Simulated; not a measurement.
All numbers below come from DFT PBE, scalar-relativistic, plane waves, PAW. Settings: cutoff 420 eV, Γ-centred meshes spaced at most about 0.3 Å⁻¹, and about 0.25 Å⁻¹ or finer for metals (2π included), Gaussian smearing. No spin polarisation.

Each guess is relaxed in cell and atoms at zero pressure, on a coarse mesh first where it starts far from rest and then on a converged one. The steps can't lower the symmetry of the start, but it can rise. Energies are static (0 K, no zero-point motion).

Two unrelaxed guesses for HfAl3N4:

A.

```xyz
8
Lattice="3.3005 0.0000 0.0000 -1.6503 2.8583 0.0000 0.0000 0.0000 11.4095" Properties=species:S:1:pos:R:3 pbc="T T T"
Hf    1.6503    0.9528    5.7047
Al    1.6503    0.9528    0.0000
Al    0.0000    1.9056    8.5571
Al    0.0000    1.9056    2.8524
N     0.0000    0.0000    7.1309
N     0.0000    0.0000    1.4262
N     0.0000    0.0000    9.9833
N     0.0000    0.0000    4.2786
```

B.

```xyz
8
Lattice="4.7569 0.0000 0.0000 0.0000 4.7569 0.0000 0.0000 0.0000 4.7569" Properties=species:S:1:pos:R:3 pbc="T T T"
Hf    0.0000    0.0000    0.0000
Al    2.3784    0.0000    2.3784
Al    2.3784    2.3784    0.0000
Al    0.0000    2.3784    2.3784
N     0.0000    2.3784    0.0000
N     2.3784    2.3784    2.3784
N     0.0000    0.0000    2.3784
N     2.3784    0.0000    0.0000
```

Task: Which guess leads to the lower structure, and by how much?

Result: B ends lower, by 192 meV/atom. A: P-6m2 at 13.5 Å³/atom → P-6m2 at 9.8 Å³/atom; B: Pm-3m at 13.5 Å³/atom → Pm-3m at 9.7 Å³/atom. Counting N atoms around Al and Hf (those within 1.25 times the shortest such distance or 1.15 times the sum of covalent radii), the end of A and the end of B both have Hf 6, Al 6. End of A. Conventional cell: a = 2.938 Å, c = 10.440 Å. Hf is surrounded by 6 N at 2.23 Å, 6 Hf at 2.94 Å and 6 Al at 3.17 Å; Al on a site of symmetry -6m2 has 6 N at 2.12 Å; N on its first site has 6 Al at 2.12 Å and 2 N at 2.50–2.54 Å; 2 more sites not described. End of B. Conventional cell: a = 4.272 Å. Hf is surrounded by 6 N at 2.14 Å and 12 Al at 3.02 Å; Al has 6 N at 2.14 Å, 4 Hf at 3.02 Å and 8 Al at 3.02 Å; N on a site of symmetry 4/mmm is surrounded by 2 Hf at 2.14 Å and 4 Al at 2.14 Å; 1 more site not described.

Ends held by symmetry can be saddle points. Neither end is the lowest form computed: that has Hf and Al ordered on zinc blende sites, space group P-4m2 (No. 115) and lies 197 meV/atom below the better end. Spin–orbit coupling, which can matter for Hf, is left out. A magnetic state wasn't ruled out in cells without spin, among them Pm-3m, P-6m2.

Some types were kept out of the candidates beforehand, so the set may lack a known form.
